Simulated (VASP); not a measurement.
# Na: refit of a machine-learned force field

Na, I-43d (no. 220), 16 atoms in the cell. PBE, machine-learned force field (refit); PAW potentials Na (PBE set).

Atoms in the training cell: 16; Temperature the field is meant for (K): 240.

## Input

INCAR.step1:
```
SYSTEM = Na
LCHARG = .False.
LWAVE = .False.
ML_IWEIGHT = 1
ML_LMLFF = .True.
ML_MODE = refit
ML_MRB1 = 16
ML_MRB2 = 12
ML_RCUT1 = 8.0
ML_RCUT2 = 6.0
ML_W1 = 0.3
```

INCAR.step2:
```
SYSTEM = Na
IBRION = 11
ISIF = 2
ISYM = 0
LCHARG = .False.
LWAVE = .False.
ML_IERR = 1
ML_LMLFF = .True.
ML_MODE = run
ML_OUTPUT_MODE = 1
NSW = 14
```

INCAR.step3:
```
SYSTEM = Na
IBRION = 0
ISIF = 2
ISYM = 0
LANGEVIN_GAMMA = 10
LCHARG = .False.
LWAVE = .False.
MDALGO = 3
ML_IERR = 50
ML_LMLFF = .True.
ML_MODE = run
ML_OUTBLOCK = 10
NBLOCK = 300
NSW = 300
POTIM = 2
RANDOM_SEED = 990286 0 0
TEBEG = 240
TEEND = 240
```

KPOINTS:
```
k-points
0
Gamma
  1 1 1
```

POSCAR.step1:
```
Na
1.0
    8.4660257600      0.0000000000      0.0000000000
    0.0000000000      8.4660257600      0.0000000000
    0.0000000000      0.0000000000      8.4660257600
Na
16
Direct
    0.0243349500      0.0243349500      0.0243349500
    0.5243349500      0.5243349500      0.5243349500
    0.2743349500      0.2743349500      0.2743349500
    0.7743349500      0.7743349500      0.7743349500
    0.2256650500      0.7256650500      0.7743349500
    0.7256650500      0.2256650500      0.2743349500
    0.4756650500      0.0243349500      0.9756650500
    0.9756650500      0.5243349500      0.4756650500
    0.7743349500      0.2256650500      0.7256650500
    0.2743349500      0.7256650500      0.2256650500
    0.7256650500      0.7743349500      0.2256650500
    0.2256650500      0.2743349500      0.7256650500
    0.0243349500      0.9756650500      0.4756650500
    0.5243349500      0.4756650500      0.9756650500
    0.9756650500      0.4756650500      0.0243349500
    0.4756650500      0.9756650500      0.5243349500
```

POSCAR.step2:
```
Na
1.0
    8.517577000000      0.000000000000      0.000000000000
    0.000000000000      8.517577000000      0.000000000000
    0.000000000000      0.000000000000      8.517577000000
Na
16
Direct
    0.000325710000      0.023092360000      0.006934640000
    0.459139610000      0.511245990000      0.516669340000
    0.237238440000      0.195864330000      0.276449240000
    0.773843040000      0.736858530000      0.750516450000
    0.287428480000      0.794527940000      0.746853730000
    0.748507600000      0.289575710000      0.248836500000
    0.561213930000      0.002450030000      0.963324010000
    1.027160840000      0.503485450000      0.513044000000
    0.772568050000      0.262226210000      0.721101420000
    0.270717470000      0.738623140000      0.222216460000
    0.727109720000      0.678848810000      0.190833070000
    0.208977540000      0.207582760000      0.732461180000
   -0.056651870000      0.902705110000      0.440934800000
    0.438348530000      0.441927170000      0.982042600000
    1.039204940000      0.486367640000     -0.052470330000
    0.557715920000      1.016503330000      0.479421070000
```

POSCAR.step3:
```
Na
1.0
   25.552731981561      0.000000000000      0.000000000000
    0.000000000000     25.552731981561      0.000000000000
    0.000000000000      0.000000000000     17.035154654374
Na
288
Direct
    0.008110000000      0.008110000000      0.012170000000
    0.008110000000      0.008110000000      0.512170000000
    0.008110000000      0.341440000000      0.012170000000
    0.008110000000      0.341440000000      0.512170000000
    0.008110000000      0.674780000000      0.012170000000
    0.008110000000      0.674780000000      0.512170000000
    0.341440000000      0.008110000000      0.012170000000
    0.341440000000      0.008110000000      0.512170000000
    0.341440000000      0.341440000000      0.012170000000
    0.341440000000      0.341440000000      0.512170000000
    0.341440000000      0.674780000000      0.012170000000
    0.341440000000      0.674780000000      0.512170000000
    0.674780000000      0.008110000000      0.012170000000
    0.674780000000      0.008110000000      0.512170000000
    0.674780000000      0.341440000000      0.012170000000
    0.674780000000      0.341440000000      0.512170000000
    0.674780000000      0.674780000000      0.012170000000
    0.674780000000      0.674780000000      0.512170000000
    0.174780000000      0.174780000000      0.262170000000
    0.174780000000      0.174780000000      0.762170000000
    0.174780000000      0.508110000000      0.262170000000
    0.174780000000      0.508110000000      0.762170000000
    0.174780000000      0.841440000000      0.262170000000
    0.174780000000      0.841440000000      0.762170000000
    0.508110000000      0.174780000000      0.262170000000
    0.508110000000      0.174780000000      0.762170000000
    0.508110000000      0.508110000000      0.262170000000
    0.508110000000      0.508110000000      0.762170000000
    0.508110000000      0.841440000000      0.262170000000
    0.508110000000      0.841440000000      0.762170000000
    0.841440000000      0.174780000000      0.262170000000
    0.841440000000      0.174780000000      0.762170000000
    0.841440000000      0.508110000000      0.262170000000
    0.841440000000      0.508110000000      0.762170000000
    0.841440000000      0.841440000000      0.262170000000
    0.841440000000      0.841440000000      0.762170000000
    0.091440000000      0.091440000000      0.137170000000
    0.091440000000      0.091440000000      0.637170000000
    0.091440000000      0.424780000000      0.137170000000
    0.091440000000      0.424780000000      0.637170000000
    0.091440000000      0.758110000000      0.137170000000
    0.091440000000      0.758110000000      0.637170000000
    0.424780000000      0.091440000000      0.137170000000
    0.424780000000      0.091440000000      0.637170000000
    0.424780000000      0.424780000000      0.137170000000
    0.424780000000      0.424780000000      0.637170000000
    0.424780000000      0.758110000000      0.137170000000
    0.424780000000      0.758110000000      0.637170000000
    0.758110000000      0.091440000000      0.137170000000
    0.758110000000      0.091440000000      0.637170000000
    0.758110000000      0.424780000000      0.137170000000
    0.758110000000      0.424780000000      0.637170000000
    0.758110000000      0.758110000000      0.137170000000
    0.758110000000      0.758110000000      0.637170000000
    0.258110000000      0.258110000000      0.387170000000
    0.258110000000      0.258110000000      0.887170000000
    0.258110000000      0.591440000000      0.387170000000
    0.258110000000      0.591440000000      0.887170000000
    0.258110000000      0.924780000000      0.387170000000
    0.258110000000      0.924780000000      0.887170000000
    0.591440000000      0.258110000000      0.387170000000
[... 180 lines left out ...]
    0.508110000000      0.158560000000      0.987830000000
    0.508110000000      0.491890000000      0.487830000000
    0.508110000000      0.491890000000      0.987830000000
    0.508110000000      0.825220000000      0.487830000000
    0.508110000000      0.825220000000      0.987830000000
    0.841440000000      0.158560000000      0.487830000000
    0.841440000000      0.158560000000      0.987830000000
    0.841440000000      0.491890000000      0.487830000000
    0.841440000000      0.491890000000      0.987830000000
    0.841440000000      0.825220000000      0.487830000000
    0.841440000000      0.825220000000      0.987830000000
    0.325220000000      0.158560000000      0.012170000000
    0.325220000000      0.158560000000      0.512170000000
    0.325220000000      0.491890000000      0.012170000000
    0.325220000000      0.491890000000      0.512170000000
    0.325220000000      0.825220000000      0.012170000000
    0.325220000000      0.825220000000      0.512170000000
    0.658560000000      0.158560000000      0.012170000000
    0.658560000000      0.158560000000      0.512170000000
    0.658560000000      0.491890000000      0.012170000000
    0.658560000000      0.491890000000      0.512170000000
    0.658560000000      0.825220000000      0.012170000000
    0.658560000000      0.825220000000      0.512170000000
    0.991890000000      0.158560000000      0.012170000000
    0.991890000000      0.158560000000      0.512170000000
    0.991890000000      0.491890000000      0.012170000000
    0.991890000000      0.491890000000      0.512170000000
    0.991890000000      0.825220000000      0.012170000000
    0.991890000000      0.825220000000      0.512170000000
    0.158560000000      0.325220000000      0.262170000000
    0.158560000000      0.325220000000      0.762170000000
    0.158560000000      0.658560000000      0.262170000000
    0.158560000000      0.658560000000      0.762170000000
    0.158560000000      0.991890000000      0.262170000000
    0.158560000000      0.991890000000      0.762170000000
    0.491890000000      0.325220000000      0.262170000000
    0.491890000000      0.325220000000      0.762170000000
    0.491890000000      0.658560000000      0.262170000000
    0.491890000000      0.658560000000      0.762170000000
    0.491890000000      0.991890000000      0.262170000000
    0.491890000000      0.991890000000      0.762170000000
    0.825220000000      0.325220000000      0.262170000000
    0.825220000000      0.325220000000      0.762170000000
    0.825220000000      0.658560000000      0.262170000000
    0.825220000000      0.658560000000      0.762170000000
    0.825220000000      0.991890000000      0.262170000000
    0.825220000000      0.991890000000      0.762170000000
```

POSCAR.test.step2:
```
  0.003162800000   -0.067039780000    0.014479130000
  0.528969130000    0.422336160000    0.506069370000
  0.261911320000    0.183889640000    0.225344080000
  0.739173290000    0.680075420000    0.745110330000
  0.290082290000    0.714848290000    0.739978130000
  0.800829180000    0.180094470000    0.238451780000
  0.541168310000   -0.019585210000    0.974184430000
  1.046286830000    0.452727920000    0.473626060000
  0.784370680000    0.198650800000    0.742626580000
  0.304276390000    0.699813650000    0.246739990000
  0.776500740000    0.706204070000    0.254008350000
  0.267640370000    0.215995860000    0.750682480000
  0.052367370000    0.958130430000    0.498929200000
  0.539590350000    0.419905770000    1.060279120000
  1.029124940000    0.433942710000   -0.002948700000
  0.526957620000    0.967920290000    0.480526870000

  0.021268440000   -0.095553320000   -0.061833640000
  0.530924680000    0.426421390000    0.456072200000
  0.263930000000    0.127618540000    0.211902040000
  0.789805460000    0.667055120000    0.725643240000
  0.282772230000    0.635489390000    0.675393850000
  0.791852530000    0.135105030000    0.237895950000
  0.519237830000   -0.108673300000    0.978527130000
  0.999460800000    0.389561440000    0.454027280000
  0.726671380000    0.199074800000    0.748001620000
  0.280191980000    0.692332710000    0.249262270000
  0.803868130000    0.645123160000    0.223897180000
  0.299586590000    0.209487380000    0.741314840000
  0.017525920000    0.907902580000    0.476349720000
  0.511556840000    0.458578110000    1.012536420000
  1.069663150000    0.457456500000   -0.004248780000
  0.539791430000    0.908409090000    0.497449150000

  0.058992160000   -0.101996570000   -0.039401150000
  0.513694190000    0.381265670000    0.483975820000
  0.284436590000    0.165219490000    0.165797460000
  0.786207120000    0.692903480000    0.679465700000
  0.304301420000    0.681665130000    0.675674940000
  0.796365470000    0.173502020000    0.223001210000
  0.582496240000   -0.075857990000    0.948082060000
  1.072665040000    0.424247560000    0.427976940000
  0.838833910000    0.182430610000    0.709218180000
  0.301498600000    0.657810880000    0.176793880000
  0.784099120000    0.643686580000    0.214895050000
  0.276309460000    0.189769350000    0.754483180000
  0.053122030000    0.872902090000    0.477802600000
  0.564945400000    0.429974220000    0.924547110000
  1.037772870000    0.427915350000   -0.048046430000
  0.532647750000    0.954565640000    0.469610200000

 -0.014224480000   -0.071329150000   -0.034083740000
  0.461276420000    0.443770120000    0.449880570000
  0.261890860000    0.174679830000    0.193730060000
  0.793124040000    0.657256790000    0.657504770000
  0.263229300000    0.692583100000    0.699237120000
  0.744590370000    0.218134620000    0.178804930000
  0.513434880000   -0.078587960000    0.904770460000
  1.042835130000    0.450817120000    0.436226080000
  0.790107960000    0.189373330000    0.674597130000
  0.261814470000    0.631852560000    0.177690470000
  0.738150090000    0.669334990000    0.143619910000
  0.268165670000    0.152660830000    0.682830380000
  0.022708630000    0.911336880000    0.452844650000
  0.487933620000    0.418929000000    0.895549340000
  1.021174540000    0.366785690000   -0.054917560000
  0.559792830000    0.950324510000    0.447878150000

  0.004298320000   -0.119861610000   -0.049868810000
  0.486218110000    0.414294850000    0.419362300000
  0.220499270000    0.194429440000    0.186449790000
  0.712224650000    0.726688090000    0.658964920000
  0.313416010000    0.705498700000    0.665413560000
  0.817768290000    0.180532980000    0.183146450000
  0.484718820000   -0.018452140000    0.963912530000
  0.993885110000    0.431167800000    0.474152180000
  0.749075430000    0.180037310000    0.707778560000
  0.258703630000    0.713591830000    0.230180000000
  0.741219760000    0.677123010000    0.180877900000
  0.262392930000    0.158523200000    0.702273190000
  0.004136080000    0.920843750000    0.452612800000
  0.516857450000    0.402076840000    0.952863880000
  1.024748170000    0.471837760000   -0.048525990000
  0.514311310000    0.962901500000    0.392818560000

  0.034248980000   -0.027668010000   -0.057367830000
  0.469753580000    0.490830830000    0.435125220000
  0.252827050000    0.233887230000    0.164637680000
  0.720661870000    0.746827140000    0.669143420000
  0.282066050000    0.755978740000    0.691454860000
  0.794923010000    0.242158920000    0.189863550000
  0.494441030000    0.000600260000    0.943026820000
  1.003735400000    0.505867940000    0.441983780000
  0.766116620000    0.199031890000    0.682986780000
  0.228841790000    0.696127000000    0.152978550000
  0.731587260000    0.710498570000    0.183791920000
  0.250628170000    0.181878530000    0.690473600000
  0.026676490000    0.948565790000    0.401046130000
  0.501340950000    0.451933390000    0.916587350000
  1.034627970000    0.476375610000   -0.093154040000
  0.513080560000    1.004103280000    0.372279720000

  0.043672760000   -0.044067360000   -0.063188740000
  0.474582750000    0.478975250000    0.439388050000
  0.251750650000    0.302747560000    0.145045260000
  0.740459190000    0.759672620000    0.650459730000
  0.253357760000    0.698500600000    0.645213310000
  0.775352290000    0.238563500000    0.214656350000
  0.539709320000   -0.031872940000    0.997355740000
  1.022723360000    0.444892940000    0.479606820000
  0.727882070000    0.198870140000    0.699562320000
  0.229814900000    0.664408670000    0.128339050000
  0.754302350000    0.706080950000    0.213161410000
  0.285609330000    0.183846880000    0.687470720000
 -0.043665890000    0.983104090000    0.422454700000
  0.547396720000    0.497028030000    0.925937790000
  0.978190670000    0.451557870000   -0.092436370000
  0.451594080000    0.957971470000    0.387565850000

  0.018397140000   -0.052118370000   -0.068292640000
 [... further structures ...]
```

Commands (each step's output is kept before the next begins):
```
cat potpaw_PBE.64/Na/POTCAR > POTCAR
cp ../ML_AB.train ML_AB
cp INCAR.step1 INCAR
cp POSCAR.step1 POSCAR
mpirun -np 4 vasp_gam > vasp.out
cp ML_FFN ML_FF
# POSCAR.test: 13 further structures after the one in POSCAR, taken evenly from XDATCAR of a force-field run
cp INCAR.step2 INCAR
cp POSCAR.step2 POSCAR
mpirun -np 4 vasp_gam < POSCAR.test > vasp.out
cp INCAR.step3 INCAR
cp POSCAR.step3 POSCAR
mpirun -np 4 vasp_gam > vasp.out
```

## Result

- Force error on fresh DFT frames (meV/Å): 3.1
- Energy error on fresh frames (meV/atom): 1.68
- Stress error on fresh frames (kbar): 0.08
- Force error on the frames not used to choose settings (meV/Å): 3.5
- Force error on the training data (meV/Å): 2.7
- Energy error on the training data (meV/atom): 0.697
- Training structures: 148
- Local reference configurations: 188
- Time for an MD step (ms): 4.8
- Atoms in that MD run: 288
- Largest spilling factor: 0.0001

The last step only times the field: an MD step of 288 atoms takes 4.8 ms.

No INCAR names the functional, since the energies and forces come from ML_AB, computed with PBE.

The forces of the test frames spread by 115 meV/Å, so the field's error is 2.7 % of them.

ML_LOGFILE:
```
ML_LOGFILE 0.2.5

* MEMORY INFORMATION ********************

Estimated memory consumption for ML force field generation (MB):

Persistent allocations for force field  :      6.8
|
|-- CMAT for basis  :      0.1
|-- SINV for basis  :      0.1
|-- FMAT for basis  :      0.0
|-- DESC for basis  :      0.2
|-- DESC product matrix  :      0.1

Persistent allocations for ab initio data     :      1.4
|
|-- Ab initio data  :      0.0
|-- Ab initio data (new)  :      1.4

Temporary allocations for sparsification  :      0.0
|
|-- SVD matrices  :      0.0

Other temporary allocations  :     13.7
|
|-- Descriptors  :      0.0
|-- Regression  :      0.0
|-- Prediction  :     13.7

Total memory consumption  :     21.9

********************

* MACHINE LEARNING SETTINGS ********************

General settings
------------------------------------------------------------
Machine learning operation mode in strings (supertag)  :           run (I) ML_MODE
Machine learning operation mode  :             2     ML_ISTART
Machine learning force field type  :        kernel     ML_TYPE
Controls the verbosity of the output at each MD step when machine learning is used  :             0     ML_OUTPUT_MODE
[... 203 lines left out ...]

Program part                                         system clock (sec)       cpu time (sec)
---------------------------------------------------|--------------------|-------------------
Setup (file I/O, parameters,...)                   |              0.067 |              0.055
Descriptor and design matrix                       |              0.000 |              0.000
Sparsification of configurations                   |              0.001 |              0.001
Regression                                         |              0.000 |              0.000
Prediction                                         |              1.445 |              1.288
---------------------------------------------------|--------------------|-------------------
TOTAL                                              |              1.513 |              1.344

********************
```

ML_LOGFILE.step1:
```
ML_LOGFILE 0.2.5

* MEMORY INFORMATION ********************

Estimated memory consumption for ML force field generation (MB):

Persistent allocations for force field  :     15.7
|
|-- CMAT for basis  :      0.4
|-- SINV for basis  :      0.2
|-- FMAT for basis  :      8.1
|-- DESC for basis  :      0.3
|-- DESC product matrix  :      0.1

Persistent allocations for ab initio data     :      0.2
|
|-- Ab initio data  :      0.2
|-- Ab initio data (new)  :      0.0

Temporary allocations for sparsification  :      4.2
|
|-- SVD matrices  :      4.2

Other temporary allocations  :      2.6
|
|-- Descriptors  :      1.1
|-- Regression  :      0.5
|-- Prediction  :      1.1

Total memory consumption  :     22.8

********************

* MACHINE LEARNING SETTINGS ********************

General settings
------------------------------------------------------------
Machine learning operation mode in strings (supertag)  :         refit (I) ML_MODE
Machine learning operation mode  :             4     ML_ISTART
Machine learning force field type  :        kernel     ML_TYPE
Controls the verbosity of the output at each MD step when machine learning is used  :             1     ML_OUTPUT_MODE
[... 186 lines left out ...]

Program part                                         system clock (sec)       cpu time (sec)
---------------------------------------------------|--------------------|-------------------
Setup (file I/O, parameters,...)                   |              0.090 |              0.078
Descriptor and design matrix                       |              0.004 |              0.004
Sparsification of configurations                   |              0.021 |              0.021
Regression                                         |              0.176 |              0.158
Prediction                                         |              0.359 |              0.323
---------------------------------------------------|--------------------|-------------------
TOTAL                                              |              0.651 |              0.583

********************
```

ML_LOGFILE.step2:
```
ML_LOGFILE 0.2.5

* MEMORY INFORMATION ********************

Estimated memory consumption for ML force field generation (MB):

Persistent allocations for force field  :      6.7
|
|-- CMAT for basis  :      0.1
|-- SINV for basis  :      0.1
|-- FMAT for basis  :      0.0
|-- DESC for basis  :      0.2
|-- DESC product matrix  :      0.1

Persistent allocations for ab initio data     :      0.1
|
|-- Ab initio data  :      0.0
|-- Ab initio data (new)  :      0.1

Temporary allocations for sparsification  :      0.0
|
|-- SVD matrices  :      0.0

Other temporary allocations  :      1.5
|
|-- Descriptors  :      0.0
|-- Regression  :      0.0
|-- Prediction  :      1.5

Total memory consumption  :      8.3

********************

* MACHINE LEARNING SETTINGS ********************

General settings
------------------------------------------------------------
Machine learning operation mode in strings (supertag)  :           run (I) ML_MODE
Machine learning operation mode  :             2     ML_ISTART
Machine learning force field type  :        kernel     ML_TYPE
Controls the verbosity of the output at each MD step when machine learning is used  :             1 (I) ML_OUTPUT_MODE
[... 203 lines left out ...]

Program part                                         system clock (sec)       cpu time (sec)
---------------------------------------------------|--------------------|-------------------
Setup (file I/O, parameters,...)                   |              0.087 |              0.082
Descriptor and design matrix                       |              0.000 |              0.000
Sparsification of configurations                   |              0.001 |              0.001
Regression                                         |              0.000 |              0.000
Prediction                                         |              0.006 |              0.006
---------------------------------------------------|--------------------|-------------------
TOTAL                                              |              0.093 |              0.088

********************
```

Limits: The settings are judged on half of the 14 test frames, all at one temperature; the other half is kept to check the outcome.

VASP 6.6.1 took 5.0 s on 4 cores (Intel Xeon 6975P-C (Granite Rapids)), a shared host.
